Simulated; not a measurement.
A free-standing 2H monolayer of CaI2 was relaxed with 5 functionals, cell and atoms free, the symmetry of the start kept (meshes: PBE 6×6×1, r2SCAN 6×6×1, PBEsol 6×6×1, LDA 6×6×1, HSE06 6×6×1). Computed, not measured; no magnetism was allowed, and whether the structure is a known phase isn't checked.

The PBEsol result:
```
CELL_PARAMETERS angstrom
4.28066 0.00000 0.00000
-2.14033 3.70716 0.00000
0.00000 0.00000 31.76239
ATOMIC_POSITIONS crystal
Ca 0.33333 0.66667 0.28335
I 0.66667 0.33333 0.34413
I 0.66667 0.33333 0.22258
```
The sheet repeats along a and b alone.

The sheet's in-plane cell has a = 4.281 Å, b = 4.281 Å (γ = 120.0°), and its outermost atoms lie 3.86 Å apart along the normal. Ca is surrounded by 6 I at 3.14 Å; I is surrounded by 3 Ca at 3.14 Å.

Q: How does the cell change with HSE06?

A: a = 4.370 Å; the area differs by +4.2 % from PBEsol's. Ca is surrounded by 6 I at 3.18 Å; I is surrounded by 3 Ca at 3.18 Å.

Q: How does the cell change with LDA?

A: a = 4.199 Å; the area differs by -3.8 % from PBEsol's. Ca has 6 I at 3.09 Å; I has 3 Ca at 3.09 Å.

Q: Held at the r2SCAN cell, what mean stress do LDA and PBE find, and does its sign point to their own minimum?

A: Yes. LDA -1.57 N/m, and its relaxed area is -7.2 % from r2SCAN's; PBE +0.18 N/m, and its relaxed area is +0.8 % from r2SCAN's. Compression counts positive, so a positive stress asks for a larger cell.

Cost: 7 timed runs behind this (inputs of 3 atoms) needed 8.1 s to 2.3 min of wall time each (median 14 s), on 2 threads of AMD EPYC 7R13 (Zen 3), plus one NVIDIA H100 GPU for 5 of the runs. Of these: r2SCAN relaxation, 8.1 s on one NVIDIA H100 GPU, with 2 threads; HSE06 relaxation, 2.3 min on one NVIDIA H100 GPU, with 2 threads. Each time covers all that its run computed. The hosts were shared with other jobs. The program was a development build.
